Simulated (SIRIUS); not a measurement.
# NbSi (P1) in SIRIUS: single point with PBE

Aim: the single point of NbSi with PBE.

All numbers are computed with SIRIUS 7.10.0; they aren't measurements. Logs are shortened: lines on timing, memory, paths and dates and some standing lists are left out, and cuts for length are marked. The log counts tension as positive stress, the text compression.

## 1. The cell of the first run

The typed cell holds 2 atoms: a = 3.640 Å, b = 3.640 Å, c = 3.640 Å, α = 60.00°, β = 60.00°, γ = 60.00°.

The cell was built by a generator and needn't be a form met in nature.

## 2. Single point, PBE (atoms moved at random, drawn with an rms of 0.05 Å)

sirius.json

```json
{
  "control": {
    "processing_unit": "cpu",
    "verbosity": 2,
    "num_bands_to_print": 16,
    "print_forces": true,
    "print_stress": true
  },
  "parameters": {
    "electronic_structure_method": "pseudopotential",
    "xc_functionals": ["XC_GGA_X_PBE", "XC_GGA_C_PBE"],
    "gk_cutoff": 9.1,
    "pw_cutoff": 18.2,
    "ngridk": [9, 9, 9],
    "shiftk": [0, 0, 0],
    "smearing": "fermi_dirac",
    "smearing_width": 0.0018374661,
    "num_bands": 16,
    "num_mag_dims": 0,
    "num_dft_iter": 100,
    "energy_tol": 1e-08,
    "density_tol": 1e-06
  },
  "iterative_solver": {
    "type": "davidson",
    "min_tolerance": 1e-09,
    "tolerance_scale": [0.1, 0.25]
  },
  "mixer": {
    "type": "anderson",
    "beta": 0.7,
    "max_history": 8
  },
  "settings": {
    "tol_ne": 1e-10,
    "pseudo_grid_cutoff": 6.5
  },
  "unit_cell": {
    "lattice_vectors": [
      [0.0, 4.863833791346, 4.863833791346],
      [4.863833791346, 0.0, 4.863833791346],
      [4.863833791346, 4.863833791346, 0.0]
    ],
    "atom_coordinate_units": "lattice",
    "atom_types": ["Nb", "Si"],
    "atom_files": {
      "Nb": "Nb.json",
      "Si": "Si.json"
    },
    "atoms": {
      "Nb": [
        [-0.000446, -0.001747, -0.006379]
      ],
      "Si": [
        [0.509045, 0.500528, 0.492533]
      ]
    }
  }
}
```

Potentials or basis: PseudoDojo 0.4.1 PBE standard (scalar relativistic).

Command:

```console
upf_to_json Nb.upf
upf_to_json Si.upf
OMP_NUM_THREADS=1 sirius.scf --input=sirius.json --output=out.json --task=0
```

Log:

```text
[info] SIRIUS version : 7.10.0
[info] number of MPI ranks           : 1
[info] MPI grid                      : 1 1
[info] maximum number of OMP threads : 1
[fft] FFT context for density and potential
[fft] =====================================
[fft]   comm size                             : 1
[fft]   plane wave cutoff                     : 18.2
[fft]   grid size                             : 45 45 45   total : 91125
[fft]   grid limits                           : -22 22   -22 22   -22 22
[fft]   number of G-vectors within the cutoff : 11705
[fft]   local number of G-vectors             : 11705
[fft]   number of G-shells                    : 651
[fft] FFT context for coarse grid
[fft] =====================================
[fft]   comm size                             : 1
[fft]   plane wave cutoff                     : 18.2
[fft]   grid size                             : 45 45 45   total : 91125
[fft]   grid limits                           : -22 22   -22 22   -22 22
[fft]   number of G-vectors within the cutoff : 11705
[fft]   local number of G-vectors             : 11705
[fft]   number of G-shells                    : 651
[unit cell] lattice vectors
[unit cell]   a1 :       0.0000000000      4.8638337913      4.8638337913
[unit cell]   a2 :       4.8638337913      0.0000000000      4.8638337913
[unit cell]   a3 :       4.8638337913      4.8638337913      0.0000000000
[unit cell] reciprocal lattice vectors
[unit cell]   b1 :      -0.6459087190      0.6459087190      0.6459087190
[unit cell]   b2 :       0.6459087190     -0.6459087190      0.6459087190
[unit cell]   b3 :       0.6459087190      0.6459087190     -0.6459087190
[unit cell] unit cell volume :       230.12625641 [a.u.^3]
[unit cell] 1/sqrt(omega)    :         0.06591996
[unit cell] MT volume        :         0.00000000 ( 0.00%)
[unit cell] IT volume        :       230.12625641 (100.00%)
[unit cell] number of atom types : 2
[unit cell] type id : 0 symbol : Nb mt_radius :  16.790000 num_atoms : 1
[unit cell] type id : 1 symbol : Si mt_radius :  15.090000 num_atoms : 1
[unit cell] total number of atoms : 2
[unit cell] number of symmetry classes : 2
[unit cell] number of PAW atoms : 0
[unit cell] atom id  type id  class id             position                      vector_field
[unit cell] ------------------------------------------------------------------------------------------
[unit cell]      0        0        0     -0.00045  -0.00175  -0.00638      0.00000   0.00000   0.00000
[unit cell]      1        1        1      0.50904   0.50053   0.49253      0.00000   0.00000   0.00000
[unit cell] atom id         position (Cartesian, a.u.)
[unit cell] ---------------------------------------------
[unit cell]      0      -0.039524   -0.033196   -0.010666
[unit cell]      1       4.830084    4.871509    4.910395
[unit cell] class id : 0 atom id : 0
[unit cell] class id : 1 atom id : 1
[unit cell] minimum bond length:     4.806783
[unit cell] total number of pseudo wave-functions: 14
[sym] space group number   : 1
[sym] international symbol : P1
[sym] Hall symbol          : P 1
[sym] space group transformation matrix :
[sym]  -1.0000 -1.0000 -1.0000
[sym]   1.0000  0.0000  0.0000
[sym]   0.0000  0.0000  1.0000
[sym] space group origin shift :
[sym]   0.0000  0.0000  0.0000
[sym] number of space group operations  : 1
[sym] number of magnetic group operations : 1
[sym] metric tensor error: 0.0000e+00
[sym] rotation matrix error: 1.4101e-17
[sym] symmetry operations
[... list of symmetry operations ...]
[atom type] label          : Nb
[atom type] --------------------------------------------------------------------------------
[atom type] symbol         : Nb
[atom type] name           :
[atom type] zn             : 13
[atom type] mass           : 0
[atom type] mt_radius      : 16.79
[atom type] num_mt_points  : 1680
[... 197 lines left out ...]
[find] | SCF iteration   3 out of 100|
[diagonalize] iterative solver tolerance (occupied, empty): 7.94023e-05 7.94023e-05
[diagonalize] average number of iterations: 2.92055
[find] Total energy                   :     -66.53411069 (Ha),    -133.06822137 (Ry)
[find] Free energy (E-TS)             :     -66.53449042 (Ha),    -133.06898083 (Ry)
[find] band gap (eV)                  :       0.00000000
[find] Efermi                         :       0.51546983
[find] iteration : 3, RMS : 2.850010210449e-04, energy difference : -3.043296266014e-04
[find] Hartree energy of density residual : 1.413818877519e-05
[find] | SCF iteration   4 out of 100|
[diagonalize] iterative solver tolerance (occupied, empty): 1.98506e-05 1.98506e-05
[... 46 lines left out ...]
[find] Total energy                   :     -66.53412675 (Ha),    -133.06825350 (Ry)
[find] Free energy (E-TS)             :     -66.53450076 (Ha),    -133.06900152 (Ry)
[find] band gap (eV)                  :       0.00000000
[find] Efermi                         :       0.51613468
[find] iteration : 9, RMS : 1.378382754217e-07, energy difference : 4.196039071758e-08
[find] Hartree energy of density residual : 1.725786237452e-12
[find] | SCF iteration  10 out of 100|
[diagonalize] iterative solver tolerance (occupied, empty): 4.84633e-09 4.84633e-09
[diagonalize] average number of iterations: 2.96164
[find] Total energy                   :     -66.53412674 (Ha),    -133.06825349 (Ry)
[find] Free energy (E-TS)             :     -66.53450076 (Ha),    -133.06900153 (Ry)
[find] band gap (eV)                  :       0.00000000
[find] Efermi                         :       0.51613459
[find] iteration : 10, RMS : 3.848195167331e-08, energy difference : 5.188454110794e-09
[find] Hartree energy of density residual : 8.274079102254e-14
[find] bands are converged : false
[find] iterative solver converged : false
[find] +------------------------------+
[find] | SCF iteration  11 out of 100|
[find] +------------------------------+
[diagonalize] iterative solver tolerance (occupied, empty): 1.21158e-09 1.21158e-09
[diagonalize] average number of iterations: 3.27945
[diagonalize] Lowest band energies
[diagonalize] ik:    0   -1.514676   -0.633717   -0.633700   -0.633686    0.124992    0.470926    0.471001    0.471149    0.490653    0.490934    0.606081    0.606204    0.606343    0.823105    0.862967    1.005104
[diagonalize] ik:    1   -1.514603   -0.634619   -0.633829   -0.633806    0.133643    0.455011    0.465893    0.465972    0.484565    0.484787    0.597126    0.634990    0.635166    0.836137    0.885385    0.974494
[diagonalize] ik:    2   -1.514419   -0.636925   -0.634120   -0.634097    0.158480    0.414485    0.437409    0.437538    0.503373    0.503439    0.585880    0.694255    0.694366    0.817593    0.918292    0.920300
[diagonalize] ik:    3   -1.514210   -0.639511   -0.634450   -0.634427    0.196189    0.362748    0.413632    0.413708    0.533303    0.533342    0.588135    0.746206    0.756603    0.756975    0.854937    0.855032
[diagonalize] ik:    4   -1.514073   -0.641177   -0.634665   -0.634641    0.239248    0.312332    0.401043    0.401099    0.559804    0.559831    0.604351    0.688306    0.775415    0.775545    0.842097    0.842383
[diagonalize] ...
[diagonalize] ik:  360   -1.513860   -0.640272   -0.636843   -0.636315    0.212031    0.387747    0.396022    0.480266    0.510327    0.577010    0.585057    0.593328    0.634180    0.784119    0.918675    0.980726
[diagonalize] ik:  361   -1.513880   -0.639950   -0.636851   -0.636367    0.215333    0.381005    0.396195    0.452042    0.529033    0.573716    0.589270    0.596771    0.656468    0.797756    0.906714    0.934945
[diagonalize] ik:  362   -1.513931   -0.639630   -0.637056   -0.635809    0.224286    0.359229    0.393825    0.429284    0.529108    0.575443    0.591699    0.634964    0.692566    0.813003    0.881152    0.894715
[diagonalize] ik:  363   -1.513988   -0.640338   -0.636235   -0.635133    0.236255    0.329804    0.395849    0.412992    0.544058    0.566905    0.594058    0.690256    0.719049    0.771503    0.873811    0.891764
[diagonalize] ik:  364   -1.514026   -0.641063   -0.635309   -0.634807    0.246533    0.309243    0.398518    0.403708    0.560438    0.561444    0.600757    0.699800    0.740204    0.760300    0.862308    0.869195
[find] Charges and magnetic moments
[find] --------------------------------------------------------------------------------
[find] total charge          : 17.000000
[find] Energy
[find] --------------------------------------------------------------------------------
[find] valence_eval_sum               :      -3.52732613
[find] <rho|V^{XC}>                   :     -11.53378229
[find] <rho|E^{XC}>                   :     -14.63764352
[find] <mag|B^{XC}>                   :       0.00000000
[find] <rho|V^{H}>                    :      20.96554672
[find] one-electron contribution      :     -12.95909056 (Ha),     -25.91818111 (Ry)
[find] hartree contribution           :      10.48277336
[find] xc contribution                :     -14.63764352
[find] ewald contribution             :     -49.42016462
[find] PAW contribution               :       0.00000000
[find] smearing (-TS)                 :      -0.00037402
[find] SCF correction                 :      -0.00000141
[find] Total energy                   :     -66.53412674 (Ha),    -133.06825348 (Ry)
[find] Free energy (E-TS)             :     -66.53450076 (Ha),    -133.06900153 (Ry)
[find] band gap (eV)                  :       0.00000000
[find] Efermi                         :       0.51613454
[find] iteration : 11, RMS : 4.687581123042e-08, energy difference : 6.434675015043e-10
[find] Hartree energy of density residual : 1.015973528348e-12
[find] bands are converged : false
[find] iterative solver converged : true
[find] converged after 12 SCF iterations!
[find] Charges and magnetic moments
[find] --------------------------------------------------------------------------------
[find] total charge          : 17.000000
[find] Energy
[find] --------------------------------------------------------------------------------
[find] valence_eval_sum               :      -3.52732613
[find] <rho|V^{XC}>                   :     -11.53378229
[find] <rho|E^{XC}>                   :     -14.63764352
[find] <mag|B^{XC}>                   :       0.00000000
[find] <rho|V^{H}>                    :      20.96554672
[find] one-electron contribution      :     -12.95909056 (Ha),     -25.91818111 (Ry)
[find] hartree contribution           :      10.48277336
[find] xc contribution                :     -14.63764352
[find] ewald contribution             :     -49.42016462
[find] PAW contribution               :       0.00000000
[find] smearing (-TS)                 :      -0.00037402
[find] SCF correction                 :      -0.00000141
[find] Total energy                   :     -66.53412674 (Ha),    -133.06825348 (Ry)
[find] Free energy (E-TS)             :     -66.53450076 (Ha),    -133.06900153 (Ry)
[find] band gap (eV)                  :       0.00000000
[find] Efermi                         :       0.51613454
[ground_state] === stress tensor components [kbar] ===
[ground_state] === stress_kin ===
[ground_state] -16826.007102    0.061773    0.085211
[ground_state]     0.061773-16826.474835    0.597643
[ground_state]     0.085211    0.597643-16826.960539
[ground_state] === stress_har ===
[ground_state] -4466.027414    0.250674    0.351082
[ground_state]     0.250674-4467.320425    2.486886
[ground_state]     0.351082    2.486886-4468.590927
[ground_state] === stress_ewald ===
[ground_state] 21067.469754    0.837365    1.172980
[ground_state]     0.83736521060.731784    8.307294
[ground_state]     1.172980    8.30729421054.126023
[ground_state] === stress_vloc ===
[ground_state] 10388.732979   -1.096641   -1.534638
[ground_state]    -1.09664110396.175010  -10.865982
[ground_state]    -1.534638  -10.86598210403.488860
[ground_state] === stress_xc ===
[ground_state] -3807.474942    0.003169    0.004429
[ground_state]     0.003169-3807.499614    0.031364
[ground_state]     0.004429    0.031364-3807.524031
[ground_state] === stress_core ===
[ground_state]  8522.468761   -0.002130   -0.002927
[ground_state]    -0.002130 8522.481013   -0.020570
[ground_state]    -0.002927   -0.020570 8522.493371
[ground_state] === stress_nonloc ===
[ground_state] -14878.342616    0.013152    0.018293
[ground_state]     0.013152-14878.359816    0.127757
[ground_state]     0.018293    0.127757-14878.376412
[ground_state] === stress_us_nl ===
[ground_state] -14878.342616    0.013152    0.018293
[ground_state]     0.013152-14878.359816    0.127757
[ground_state]     0.018293    0.127757-14878.376412
[ground_state] === stress_total ===
[ground_state]     0.819419    0.067362    0.094432
[ground_state]     0.067362   -0.266884    0.664394
[ground_state]     0.094432    0.664394   -1.343655
[ground_state] ==== total Forces in Ha/bohr =====
[ground_state] atom:    0, force:       0.0006174      0.0043847      0.0061571
[ground_state] atom:    1, force:      -0.0006176     -0.0043849     -0.0061576
[ground_state] ==== ultrasoft contribution from Qij =====
[ground_state] atom:    0, force:       0.0000000      0.0000000      0.0000000
[ground_state] atom:    1, force:       0.0000000      0.0000000      0.0000000
[ground_state] ==== non-local contribution from Beta-projector =====
[ground_state] atom:    0, force:      -0.0006379     -0.0045133     -0.0063173
[ground_state] atom:    1, force:      -0.0009937     -0.0070441     -0.0098758
[ground_state] ==== contribution from local potential =====
[ground_state] atom:    0, force:      -0.0042731     -0.0302812     -0.0424432
[ground_state] atom:    1, force:       0.0057602      0.0408157      0.0572034
[ground_state] ==== contribution from core density =====
[ground_state] atom:    0, force:       0.0000748      0.0005290      0.0007404
[ground_state] atom:    1, force:       0.0000697      0.0004937      0.0006921
[ground_state] ==== Ewald forces from ions =====
[ground_state] atom:    0, force:       0.0054537      0.0386503      0.0541773
[ground_state] atom:    1, force:      -0.0054537     -0.0386503     -0.0541773
[~DFT_ground_state] local op. applied: 168702
[~DFT_ground_state] evp. work count: 43035.3
[~DFT_ground_state] number of iterative solver steps: 14078
```

Wall time 8 min (1 thread of Arm Neoverse V1, shared host); peak memory 2 GiB.

Results:

```
Free energy            : -1810.4960 eV
Pressure               : 0.0 GPa
Largest force          : 0.390 eV/Å
Band gap on the k mesh : none (metal or under the smearing width)
```

Forces in eV/Å, atoms in the order of the input:
```
Nb   0.032  0.225  0.317
Si  -0.032 -0.225 -0.317
```

Stress tensor (GPa, compression positive):
```
-0.08 -0.01 -0.01
-0.01  0.03 -0.07
-0.01 -0.07  0.13
```
